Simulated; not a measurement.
17O NMR of the central transition in TaNO under strain

Cell: an entry of the Crystallography Open Database (COD), relaxed with PBE at fixed cell and then changed (z stretched by 2 %, ions relaxed).

```
Ta N O
1.0
     6.49310   -1.94545    0.00000
     6.49310    1.94545    0.00000
    -2.01263    0.00000    6.54553
Ta N O
4 4 4
Direct
  0.60355 0.60355 0.21276
  0.39645 0.39645 0.78724
  0.31167 0.31167 0.19536
  0.68833 0.68833 0.80464
  0.75860 0.75860 0.14632
  0.24140 0.24140 0.85368
  0.44577 0.44577 0.13464
  0.55423 0.55423 0.86536
  0.13386 0.13386 0.21383
  0.86614 0.86614 0.78617
  0.35989 0.35989 0.49177
  0.64011 0.64011 0.50823
```

Atom numbers follow the list; atoms alike are taken as one site, whose name carries the number of the first.

Method: Kohn–Sham DFT, PBE, plane waves and PAW, scalar-relativistic, 420 eV cutoff, Γ-centred 8×8×5 k-points, Fermi–Dirac smearing 0.02 eV.

17O has I = 5/2 and Q = -25.58 mb (Pyykkö 2018); at 11.7 T its Larmor frequency is ν₀ = 67.6 MHz. Only the quadrupole interaction is simulated: positions count from each site's isotropic chemical shift, and J coupling is left out, as are shift anisotropy and dipolar coupling, which fast spinning averages.

Task: Give C_Q, η, the quadrupolar product P_Q = |C_Q|(1 + η²/3)^½, the second-order isotropic shift and the breadth of the pattern (fast magic-angle spinning) for each O site.

Result: 

```
site                 first shell  C_Q (MHz)     η  P_Q (MHz)  δ_QIS (ppm)  breadth (kHz)
  O9         3 Ta at 1.98–2.35 Å       1.54  0.96       1.75        -4.05          0.603
 O11  2 Ta at 1.94 Å, angle 176°      -1.15  0.34       1.17        -1.81          0.281
```

δ_QIS = −(ν_Q²/30ν₀²)[I(I+1) − 3/4](1 + η²/3) × 10⁶ ppm with ν_Q = 3|C_Q|/[2I(2I−1)]; it falls as 1/B₀² in ppm, and the breadth as 1/B₀ in kHz.

At O11 V_zz points along the line of its two bonds (within 3°).

Without spin–orbit coupling the gradients at and beside Ta can be off by some per cent, at some sites by more.

The relaxation (6 steps) took 50 s of wall time (3.1 min of CPU time) and 1.2 GiB at its peak, on 4 threads of Intel Xeon 6975P-C (Granite Rapids) (x86_64; 16 cores open to the job, memory cap 8.0 GiB, no GPU), a shared host with a load of 0.6 a core.
